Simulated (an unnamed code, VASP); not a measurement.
**Two plane-wave programs on Ni**

```xyz
3
Lattice="3.8776 0.0000 0.0000 -1.9388 3.3581 0.0000 0.0000 0.0000 2.3321" Properties=species:S:1:pos:R:3 pbc="T T T"
Ni    1.9388    3.3581    0.0000
Ni    0.0000    2.2388    1.1660
Ni    1.9388    1.1194    1.1660
```

Alike in both runs: task single point; functional PBEsol; k mesh 10 × 10 × 15; occupations fermi-dirac, width 0.1 eV; no spin polarisation.

|  | VASP | unnamed code |
| --- | --- | --- |
| version | VASP 6.6.1 | unnamed code |
| potentials or method | VASP PAW PBE potentials, release 64 (Ni) | plane waves (420 eV) with PAW, scalar-relativistic |
| plane-wave cutoff (eV) | 520 | 420 |
| valence electrons in the cell | 30 | 54 |

The unnamed code gave:

* pressure (GPa): 10.0
* largest component of the traceless stress (GPa): 0.39

Problem. Estimate VASP's values.

Solution. Pressure (GPa): 9.9; largest component of the traceless stress (GPa): 0.46.

The two sets of potentials don't hold the same shells in valence. The unnamed code warned: «pseudo_functional_mismatch».

Caveats: the PAW data sets were made with another functional, which shifts forces and pressure a little (VASP); the run has no spin polarisation. Spin polarisation is off, so any magnetic state and its effect on volume and gap are missing.

Time and hardware:

- unnamed code: 3.4 s of wall time on 2 threads of an Intel Xeon Platinum 8375C (Ice Lake).

Each time is that of a single run on a shared host, so it is rough. A run may also have computed things that aren't shown. The unnamed code was a development build.
